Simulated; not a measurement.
The guess for Hf2Zr5B was proposed by analogy with related compounds (P-3m1, No. 164). Its size is a guess.

```
CELL_PARAMETERS angstrom
3.20000 0.00000 0.00000
-1.60000 2.77128 0.00000
0.00000 0.00000 36.90000
ATOMIC_POSITIONS crystal
Zr 0.00000 0.00000 0.81310
Zr 0.33333 0.66667 0.74350
Zr 0.33333 0.66667 0.60430
Zr 0.66667 0.33333 0.53480
Zr 0.00000 0.00000 0.67390
Zr 0.66667 0.33333 0.39570
Zr 0.33333 0.66667 0.46520
Zr 0.00000 0.00000 0.32610
Zr 0.00000 0.00000 0.18690
Zr 0.66667 0.33333 0.25650
Hf 0.00000 0.00000 0.95230
Hf 0.00000 0.00000 0.04770
Hf 0.66667 0.33333 0.11730
Hf 0.33333 0.66667 0.88270
B 0.33333 0.66667 0.00000
B 0.66667 0.33333 0.00000
```

These are results of DFT PBE, scalar-relativistic, plane waves, PAW, not measurements. Cutoff 420 eV, Gaussian smearing, Γ-centred meshes. Cell and atoms relax first on a coarse mesh, the cell is then made exact in the group found at 0.06 to 0.08 Å, and last on a converged mesh; the steps can't lower the symmetry of their start. No spin polarisation.

A guess keeps its type if space group and coordination stay and the shape of the cell changes little (axis ratios within about 15 %, angles within 6°); the volume may change.

Problem. Does it keep its structure type, or change into something else?

Solution. It keeps its type. The symmetry stays P-3m1 (No. 164). The volume per atom grows by 1.2 %, from 20.5 to 20.7 Å³. The shortest distance stays 1.85 Å (B–B). The ratio c/a of the conventional cell changes by a factor of 1.01. Counting neighbours within 15 % of an atom's shortest distance, the start has B 3, Hf 6/12, Zr 12 and the end B 3, Hf 6/12, Zr 12.

Formation energies are uncorrected and refer to the elements' standard structures at the same level.

Problem. At what energy does it end?

Solution. −0.17 eV/atom. A negative formation energy is needed for stability but isn't enough: competing phases decide.

The last run used a 12×12×1 mesh (in the run's order of axes) for its 16-atom cell and Gaussian smearing of 0.10 eV. These runs have no spin–orbit coupling, which can matter for Hf. A later test with randomly moved atoms came back to the same energy, though modes that don't fit the test's cell weren't probed.

In counts of neighbours, a slash parts the counts of unlike sites.

Wall time of the runs with 16 atoms in the input, where recorded: PBE single point, 47 s; PBE cell relaxation (2 runs), 56 s to 2.2 min each. They ran on one thread of Intel Xeon 6975P-C (Granite Rapids). Launch command: `dft run input.yaml --threads 1 --pin off --max-ram 2560MiB --backend cpu --events-out ev --progress --plain --runs-dir out`. The times give a sense of scale, and aren't a controlled comparison. The hosts were shared, and the program was a development build.
